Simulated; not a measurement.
The calculation used DFT PBE, scalar-relativistic, plane waves, PAW. Several structures of Ni₂Cl were relaxed, and the powder pattern of one of them was computed from 10° to 70° in 2θ (λ = 1.5406 Å; lines under 1 % are left out).

Cu Kα1 powder pattern (kinematic, no thermal factors).
2θ (°) (relative intensity): 21.83 (37), 36.03 (13), 42.52 (100), 44.52 (62), 51.87 (16), 56.93 (9), 64.78 (4), 69.24 (28)

**Question.** Which structure gives it?
A.

Space group F-43m (No. 216). a = 5.677 Å, b = 5.677 Å, c = 5.677 Å, α = 90.00°, β = 90.00°, γ = 90.00°
```csv
atom,site,symmetry,x,y,z
Ni,4d,-43m,0.2500,0.2500,0.7500
Ni,4b,-43m,0.5000,0.0000,0.0000
Cl,4a,-43m,0.0000,0.0000,0.0000
```

B.

Space group Fd-3m:1 (No. 227). a = 7.045 Å, b = 7.045 Å, c = 7.045 Å, α = 90.00°, β = 90.00°, γ = 90.00°
```tsv
atom	site	symmetry	x	y	z
Ni	16d	.-3m	0.1250	0.6250	0.1250
Cl	8a	-43m	0.5000	0.0000	0.5000
```

C.

Space group P-3m1 (No. 164). a = 3.081 Å, b = 3.081 Å, c = 5.083 Å, α = 90.00°, β = 90.00°, γ = 120.00°
| atom | site | symmetry | x | y | z |
| --- | --- | --- | --- | --- | --- |
| Ni | 2d | 3m. | 0.6667 | 0.3333 | 0.6550 |
| Cl | 1a | -3m. | 0.0000 | 0.0000 | 0.0000 |

**Answer.** B. Its strongest line, at 2θ = 42.52°, has d = λ/(2 sin θ) = 2.124 Å and is the (3 1 1) reflection of the conventional Fd-3m cell with a = 7.045 Å. The others have their strongest lines at 45.1° (A); 38.1° (C).

The cells needn't be stable.
